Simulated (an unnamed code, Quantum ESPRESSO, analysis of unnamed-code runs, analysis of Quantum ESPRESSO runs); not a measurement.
# Mn on the Ga site in GaP: charge-transition level against experiment (Quantum ESPRESSO)

How near does this set-up come to the measured charge-transition level? Subject: Mn on the Ga site in GaP. Set-up: PBE, SSSP 1.3 efficiency PBE, 32-site cell, PBE lattice, k: the single point 1/4 1/4 1/4 then 2x2x2 shifted, start relaxed with the unnamed code. The model is a cell of 32 host atoms with 1 Ga taken out and 1 Mn put in. The level is the Fermi energy at which two charge states have equal formation energy, after a correction for the images of the charge. Other potentials or another program check that the number doesn't hang on one set of files.

**The experiment.** (0/-1) level above the valence-band top: 0.4 eV, by temperature-dependent Hall effect (quoted in “Electronic structure of transition-atom impurities in GaP”, 1985, V. A. Singh and Alex Zunger, quoting earlier work (1976)). The calculation is set beside it at the end.

Method: Quantum ESPRESSO plane-wave DFT, PBE, SSSP 1.3 efficiency PBE potentials; relaxation of all atoms of a defect supercell, in Quantum ESPRESSO 7.5.

## (1) The structure

The cell holds 32 atoms: 15 Ga, 1 Mn and 16 P. Cell: a = 9.531 Å, b = 9.531 Å, c = 9.531 Å, α = 109.5°, β = 109.5°, γ = 109.5°. It derives from GaP (space group F-43m). Nearest the centre at fractional (0.250, 0.500, 0.250): Mn7 at 0.00 Å, P28 at 2.34 Å, P22 at 2.35 Å, P19 at 2.35 Å, P23 at 2.35 Å, Ga12 at 3.85 Å, Ga9 at 3.85 Å, Ga10 at 3.85 Å.

The host's primitive cell comes from a first run (Quantum ESPRESSO plane-wave DFT, PBE, SSSP 1.3 efficiency PBE potentials; relaxation of cell and atoms of a defect-free cell): vectors of 3.891, 3.891 and 3.891 Å. That is 20.83 Å³ an atom, 2.9 % over the diffraction cell's volume. The supercell is built on it.

The start below was first relaxed with the unnamed code (plane-wave PAW DFT, PBE; 37 s).

## (2) Relaxation, charge 0

Every later number rests on the structure around the defect, so the atoms are relaxed at the host's lattice first.

File pw.in:

```
&CONTROL
  calculation = 'relax'
  prefix = 'pwscf'
  outdir = './tmp'
  pseudo_dir = './pseudo'
  tprnfor = .true.
  disk_io = 'low'
  nstep = 70
  forc_conv_thr = 0.00078
  etot_conv_thr = 0.0001
/
&SYSTEM
  ibrav = 0
  nat = 32
  ntyp = 3
  ecutwfc = 70
  ecutrho = 780
  nbnd = 151
  occupations = 'smearing'
  smearing = 'fd'
  degauss = 0.00073499
  nspin = 2
  starting_magnetization(1) = 0.0385
  starting_magnetization(2) = 0.0333
  starting_magnetization(3) = 0.1
  tot_magnetization = 4
  nosym = .true.
/
&ELECTRONS
  conv_thr = 3d-08
  electron_maxstep = 100
  mixing_beta = 0.3
/
&IONS
  ion_dynamics = 'bfgs'
/
ATOMIC_SPECIES
Ga    69.7230 Ga.pbe-dn-kjpaw_psl.1.0.0.UPF
Mn    54.9380 mn_pbe_v1.5.uspp.F.UPF
P     30.9738 P.pbe-n-rrkjus_psl.1.0.0.UPF
CELL_PARAMETERS angstrom
  -5.5029146195    5.5029146195   -5.5029146195
   5.5029146195    5.5029146195    5.5029146195
   5.5029146195   -5.5029146195   -5.5029146195
ATOMIC_POSITIONS crystal
Ga     0.0007540609    0.0042750286    0.0035859712
Ga     0.0007968087    0.2535867708    0.7539315272
Ga    -0.0002372195    0.4967962168    0.4951587347
Ga    -0.0002524230    0.7452755951    0.2466140673
Ga     0.2495055643   -0.0005076104    0.7494236220
Ga     0.2494926997    0.2455282012    0.5023067249
Mn     0.2494382101    0.4997286375    0.2495105830
Ga     0.2493923808    0.7523137640   -0.0048328627
Ga     0.4988709829   -0.0052371755    0.4960633005
Ga     0.4979788361    0.2527702941    0.2521701956
Ga     0.4977518854    0.5021730303    0.0025146974
Ga     0.4988793147    0.7461525089    0.7447479568
Ga     0.7495731122   -0.0004339710    0.2495779018
Ga     0.7423756498    0.2466523395   -0.0034685313
Ga     0.7495523103    0.4995870331    0.7495007583
Ga     0.7564656443    0.7536856194    0.5034997195
P      0.0036090103    0.0041663952    0.7541518270
P     -0.0001288589    0.2489577256    0.5010010286
P     -0.0026950940    0.4909559337    0.2409380153
P     -0.0001536118    0.7511260213   -0.0012256707
P      0.2494597268   -0.0051804692    0.4987745162
P      0.2495522083    0.2562039254    0.2580379306
P      0.2493412424    0.5079023805    0.0056878542
P      0.2494166231    0.7489606804    0.7446762910
P      0.4990999022    0.0006668146    0.2482422718
P      0.4952407025    0.2500096414   -0.0000403780
P      0.4992103590    0.4984135179    0.7507027156
P      0.5015278183    0.7429110035    0.4930212820
P      0.7470330820   -0.0017160231   -0.0020590262
P      0.7471490080    0.2479493984    0.7482408984
P      0.7516986440    0.5006542370    0.5002400302
P      0.7514830540    0.7500932343    0.2502917327
K_POINTS crystal
1
0.25 0.25 0.25 1.0
```

Run with:

```sh
$ OMP_NUM_THREADS=1 mpirun -n 8 pw.x -in pw.in > pw.out
```

Log:

```text
This program is part of the open-source Quantum ESPRESSO suite
     for quantum simulation of materials; please cite
         "P. Giannozzi et al., J. Phys.:Condens. Matter 21 395502 (2009);
         "P. Giannozzi et al., J. Phys.:Condens. Matter 29 465901 (2017);
         "P. Giannozzi et al., J. Chem. Phys. 152 154105 (2020);
          URL
     in publications or presentations arising from this work. More details at

     file Ga.pbe-dn-kjpaw_psl.1.0.0.UPF: wavefunction(s)  4S renormalized

     Subspace diagonalization in iterative solution of the eigenvalue problem:
     one sub-group per band group will be used
     scalapack distributed-memory algorithm (size of sub-group:  2*  2 procs)

     --------------------
     sticks:   dense  smooth     PW     G-vecs:    dense   smooth      PW
     Min        2375     850    226               206894    44490    6098
     Max        2376     851    227               206895    44492    6100
     Sum       19003    6801   1809              1655153   355927   48797

     Using Slab Decomposition

     bravais-lattice index     =            0
     lattice parameter (alat)  =      18.0116  a.u.
     unit-cell volume          =    4498.1602 (a.u.)^3
     number of atoms/cell      =           32
     number of atomic types    =            3
     number of electrons       =       290.00 (up: 147.00, down: 143.00)
     number of Kohn-Sham states=          151
     kinetic-energy cutoff     =      70.0000  Ry
     charge density cutoff     =     780.0000  Ry
     scf convergence threshold =      3.0E-08
     mixing beta               =       0.3000
     number of iterations used =            8  plain     mixing
     energy convergence thresh.=      1.0E-04
     force convergence thresh. =      7.8E-04
     Exchange-correlation= PBE
                           (   1   4   3   4   0   0   0)
     nstep                     =           70

     celldm(1)=  18.011599  celldm(2)=   0.000000  celldm(3)=   0.000000
     celldm(4)=   0.000000  celldm(5)=   0.000000  celldm(6)=   0.000000

     crystal axes: (cart. coord. in units of alat)
               a(1) = (  -0.577350   0.577350  -0.577350 )
               a(2) = (   0.577350   0.577350   0.577350 )
               a(3) = (   0.577350  -0.577350  -0.577350 )

     reciprocal axes: (cart. coord. in units 2 pi/alat)
               b(1) = (  0.000000  0.866025 -0.866025 )
               b(2) = (  0.866025  0.866025 -0.000000 )
               b(3) = (  0.866025  0.000000 -0.866025 )

     PseudoPot. # 1 for Ga read from file:
     Ga.pbe-dn-kjpaw_psl.1.0.0.UPF
     Pseudo is Projector augmented-wave + core cor, Zval = 13.0
     Generated using "atomic" code by A. Dal Corso  v.5.1
     Shape of augmentation charge: PSQ
     Using radial grid of 1205 points,  6 beta functions with:
                l(1) =   0
                l(2) =   0
                l(3) =   1
                l(4) =   1
                l(5) =   2
                l(6) =   2
     Q(r) pseudized with 0 coefficients

     PseudoPot. # 2 for Mn read from file:
     mn_pbe_v1.5.uspp.F.UPF
     Pseudo is Ultrasoft + core correction, Zval = 15.0
     Generated by new atomic code, or converted to UPF format
     Using radial grid of  859 points,  6 beta functions with:
                l(1) =   0
                l(2) =   0
                l(3) =   1
                l(4) =   1
                l(5) =   2
                l(6) =   2
     Q(r) pseudized with  8 coefficients,  rinner =    0.950   0.950   0.950
                                                       0.950   0.950

     PseudoPot. # 3 for P  read from file:
     P.pbe-n-rrkjus_psl.1.0.0.UPF
     Pseudo is Ultrasoft + core correction, Zval =  5.0
     Generated using "atomic" code by A. Dal Corso  v.5.1
     Using radial grid of 1147 points,  6 beta functions with:
                l(1) =   0
                l(2) =   0
                l(3) =   1
                l(4) =   1
                l(5) =   2
                l(6) =   2
     Q(r) pseudized with 0 coefficients

     atomic species   valence    mass     pseudopotential
     Ga               13.00    69.72300     Ga( 1.00)
     Mn               15.00    54.93800     Mn( 1.00)
     P                 5.00    30.97380     P ( 1.00)

     Starting magnetic structure
     atomic species   magnetization
     Ga              0.038
     Mn              0.033
     P               0.100

     No symmetry found

   Cartesian axes

     site n.     atom                  positions (alat units)
         1        Ga     tau(   1) = (   0.0041032   0.0008332  -0.0000375  )
         2        Ga     tau(   2) = (   0.5812309  -0.2884141  -0.2893342  )
         3        Ga     tau(   3) = (   0.5728424   0.0008084   0.0010824  )
         4        Ga     tau(   4) = (   0.5728135   0.2877566   0.2880481  )
         5        Ga     tau(   5) = (   0.2883348  -0.2889209  -0.5770251  )
         6        Ga     tau(   6) = (   0.2877180  -0.0042065  -0.2922958  )
         7        Mn     tau(   7) = (   0.2885602   0.2884767   0.0004502  )
         8        Ga     tau(   8) = (   0.2875715   0.5811256   0.2931521  )
         9        Ga     tau(   9) = (  -0.0046447  -0.0014027  -0.5774493  )
        10        Ga     tau(  10) = (   0.0040193   0.2878547  -0.2871617  )
        11        Ga     tau(  11) = (   0.0040044   0.5758551   0.0011007  )
        12        Ga     tau(  12) = (   0.5727437   0.2888390  -0.2872172  )
        13        Ga     tau(  13) = (  -0.2889229   0.2884218  -0.5771107  )
        14        Ga     tau(  14) = (  -0.2882085   0.5730181  -0.2842034  )
        15        Ga     tau(  15) = (   0.2884069   0.2884665  -0.5770420  )
        16        Ga     tau(  16) = (   0.2890907   0.5811905  -0.2923007  )
        17        P      tau(  17) = (   0.4357316  -0.4309206  -0.4350880  )
        18        P      tau(  18) = (   0.4330633  -0.1455917  -0.1454429  )
        19        P      tau(  19) = (   0.4241152   0.1427919   0.1459039  )
        20        P      tau(  20) = (   0.4330439   0.4342818   0.4344591  )
        21        P      tau(  21) = (   0.1409510  -0.1469329  -0.4349842  )
        22        P      tau(  22) = (   0.1528186   0.1430202  -0.1451379  )
        23        P      tau(  23) = (   0.1525642   0.4339109   0.1459965  )
        24        P      tau(  24) = (   0.7183510   0.1464743  -0.1415272  )
        25        P      tau(  25) = (  -0.1444477   0.1452177  -0.4310932  )
        26        P      tau(  26) = (  -0.1416075   0.4302938  -0.1415609  )
        27        P      tau(  27) = (   0.4329584   0.1425600  -0.4338785  )
[...]
SCF correction compared to forces is large: reduce conv_thr to get better values
     Energy error            =      7.1E-06 Ry
     Gradient error          =      9.4E-04 Ry/Bohr

     number of scf cycles    =   2
     number of bfgs steps    =   1

     energy             old  =   -4605.6036311225 Ry
     energy             new  =   -4605.6036381759 Ry

     CASE: energy            _new < energy            _old

     WARNING: bfgs curvature condition failed, Theta= 0.982
     new trust radius        =       0.0015008635 bohr
     new conv_thr            =       0.0000000003 Ry

ATOMIC_POSITIONS (crystal)
[...]
NEW-OLD atomic charge density approx. for the potential
     Generating pointlists ...

     Self-consistent Calculation

[...]
Threshold (ethr) on eigenvalues was too large:
     Diagonalizing with lowered threshold

[...]
total energy              =   -4605.60364231 Ry
[...]
iteration #  5     ecut=    70.00 Ry     beta= 0.30
     Davidson diagonalization with overlap
     ethr =  1.90E-10,  avg # of iterations =  4.5

     total energy              =   -4605.60364282 Ry
     estimated scf accuracy    <       0.00000040 Ry

     total magnetization       =     4.00 Bohr mag/cell
     absolute magnetization    =     4.49 Bohr mag/cell

     iteration #  6     ecut=    70.00 Ry     beta= 0.30
     Davidson diagonalization with overlap
     ethr =  1.39E-10,  avg # of iterations =  2.0

     total energy              =   -4605.60364342 Ry
     estimated scf accuracy    <       0.00000024 Ry

     total magnetization       =     4.00 Bohr mag/cell
     absolute magnetization    =     4.49 Bohr mag/cell

     iteration #  7     ecut=    70.00 Ry     beta= 0.30
     Davidson diagonalization with overlap
     ethr =  8.40E-11,  avg # of iterations =  8.5

     total energy              =   -4605.60364376 Ry
     estimated scf accuracy    <       0.00000009 Ry

     total magnetization       =     4.00 Bohr mag/cell
     absolute magnetization    =     4.49 Bohr mag/cell

     iteration #  8     ecut=    70.00 Ry     beta= 0.30
     Davidson diagonalization with overlap
     ethr =  3.12E-11,  avg # of iterations =  9.0

     total energy              =   -4605.60364388 Ry
     estimated scf accuracy    <       0.00000001 Ry

     total magnetization       =     4.00 Bohr mag/cell
     absolute magnetization    =     4.49 Bohr mag/cell

     iteration #  9     ecut=    70.00 Ry     beta= 0.30
     Davidson diagonalization with overlap
     ethr =  3.81E-12,  avg # of iterations =  9.5

     total energy              =   -4605.60364390 Ry
     estimated scf accuracy    <          9.1E-10 Ry

     total magnetization       =     4.00 Bohr mag/cell
     absolute magnetization    =     4.49 Bohr mag/cell

     iteration # 10     ecut=    70.00 Ry     beta= 0.30
     Davidson diagonalization with overlap
     ethr =  3.13E-13,  avg # of iterations = 11.5

     total energy              =   -4605.60364391 Ry
     estimated scf accuracy    <          4.1E-10 Ry

     total magnetization       =     4.00 Bohr mag/cell
     absolute magnetization    =     4.49 Bohr mag/cell

     iteration # 11     ecut=    70.00 Ry     beta= 0.30
     Davidson diagonalization with overlap
     ethr =  1.41E-13,  avg # of iterations =  5.0

     total energy              =   -4605.60364391 Ry
     estimated scf accuracy    <          3.8E-10 Ry

     total magnetization       =     4.00 Bohr mag/cell
     absolute magnetization    =     4.49 Bohr mag/cell

     iteration # 12     ecut=    70.00 Ry     beta= 0.30
     Davidson diagonalization with overlap
     ethr =  1.29E-13,  avg # of iterations =  3.0

     Magnetic moment per site  (integrated on atomic sphere of radius R)
[...]
atom  25 (R=0.102)  charge=  2.8201  magn= -0.0007
     atom  26 (R=0.102)  charge=  2.8267  magn=  0.0125
     atom  27 (R=0.102)  charge=  2.8205  magn= -0.0004
     atom  28 (R=0.102)  charge=  2.8280  magn= -0.0176
     atom  29 (R=0.102)  charge=  2.8202  magn= -0.0006
     atom  30 (R=0.102)  charge=  2.8200  magn= -0.0007
     atom  31 (R=0.102)  charge=  2.8204  magn= -0.0005
     atom  32 (R=0.102)  charge=  2.8203  magn= -0.0006

     End of self-consistent calculation

 ------ SPIN UP ------------

          k = 0.4330 0.4330-0.4330 ( 44584 PWs)   bands (ev):

[...]
6.2405   6.9349   6.9363   7.1388   8.8501   8.8507   8.8841

 ------ SPIN DOWN ----------

          k = 0.4330 0.4330-0.4330 ( 44584 PWs)   bands (ev):

[...]
-4.7403  -4.7399  -4.5446  -3.2324  -3.2139  -3.2131  -3.2129  -3.2110
    -3.2026  -3.1944  -3.1941  -3.1575  -3.1572  -3.1477  -2.8574   0.7026
     0.7445   0.7467   0.7468   0.7756   0.7759   0.7832   0.7876   0.8034
     0.8038   0.8420   2.0796   2.9292   2.9624   2.9629   3.3470   3.5941
     3.5967   3.6114   3.6321   3.6322   3.6694   3.6697   3.6928   3.8485
     3.8488   3.8558   4.2925   4.7802   4.8008   4.8134   4.8137   4.8259
     4.8418   4.8506   4.8508   4.8698   4.8983   4.9594   4.9597   5.8295
     5.9237   5.9240   6.0946   6.1310   6.1535   6.1576   6.1578   7.8012
     7.8702   8.3470   8.4006   8.4022   8.8773   8.8778   8.9029

     the spin up/dw Fermi energies are     7.0407    6.4024 ev

!    total energy              =   -4605.60364391 Ry
     estimated scf accuracy    <          6.6E-11 Ry
     smearing contrib. (-TS)   =      -0.00000090 Ry
     internal energy E=F+TS    =   -4605.60364301 Ry

     The total energy is F=E-TS. E is the sum of the following terms:
     one-electron contribution =   -1902.61458440 Ry
     hartree contribution      =    1190.23366562 Ry
     xc contribution           =    -669.62540254 Ry
     ewald contribution        =   -1553.81718999 Ry
     one-center paw contrib.   =   -1669.78013170 Ry

     total magnetization       =     4.00 Bohr mag/cell
     absolute magnetization    =     4.49 Bohr mag/cell

     convergence has been achieved in  12 iterations

     Forces acting on atoms (cartesian axes, Ry/au):

[...]
atom   25 type  3   force =     0.00003098   -0.00002464   -0.00000901
     atom   26 type  3   force =     0.00005876    0.00002263    0.00002872
     atom   27 type  3   force =    -0.00008501   -0.00000702    0.00010896
     atom   28 type  3   force =     0.00068548    0.00034309   -0.00004552
     atom   29 type  3   force =    -0.00001924    0.00011989    0.00000587
     atom   30 type  3   force =     0.00000612   -0.00001285    0.00008098
     atom   31 type  3   force =    -0.00000562   -0.00001163    0.00000472
     atom   32 type  3   force =     0.00018439    0.00011554   -0.00018390

     Total force =     0.001493     Total SCF correction =     0.000016
     Energy error            =      5.7E-06 Ry
     Gradient error          =      6.9E-04 Ry/Bohr

     bfgs converged in   3 scf cycles and   2 bfgs steps
     (criteria: energy <  1.0E-04 Ry, force <  7.8E-04 Ry/Bohr)

     End of BFGS Geometry Optimization

     Final energy             =   -4605.6036439066 Ry

     File ./tmp/pwscf.bfgs deleted, as requested
Begin final coordinates

ATOMIC_POSITIONS (crystal)
[...]
P                0.4990923705        0.0006683156        0.2482335735
P                0.4952290369        0.2500528808       -0.0000284419
P                0.4991831323        0.4983863005        0.7506731617
P                0.5016070441        0.7430971888        0.4931546543
P                0.7470265249       -0.0016989928       -0.0020785897
P                0.7471110187        0.2479336704        0.7482108755
P                0.7517041988        0.5006645799        0.5002329216
P                0.7515525098        0.7501550543        0.2503784070
End final coordinates

=------------------------------------------------------------------------------=
   JOB DONE.
=------------------------------------------------------------------------------=
```

Hardware: 8 MPI ranks of Arm Neoverse V1, shared host.

Hardly anything moved in the relaxation; the energy changed by under 0.2 meV an atom.

Neighbours of Mn7 at the end:

```
atom  distance (Å)
 P28         2.350
 P19         2.351
 P22         2.351
 P23         2.351
 Ga9         3.853
 Ga4         3.854
Ga12         3.855
Ga11         3.855
 Ga3         3.855
 Ga1         3.856
Ga10         3.856
 Ga2         3.856
```

Numbers from this step:

* total moment: 4.000 μB
* integral of the absolute spin density: 4.486 μB

[end of part 1 of 4]

[Logs are printed without paths, hosts, clocks, repeated set-up lines and the standing remarks that a program may print on its own settings, such as how far it seeks lower states.]

[Hosts, paths, dates, database ids (printed as entryN), source tags and the programs' standing remarks are cut or masked in the printed files.]

[For some hosts the program warned that the k-mesh of the response run may be too coarse for force constants and the static dielectric constant; such warnings are not shown here.]
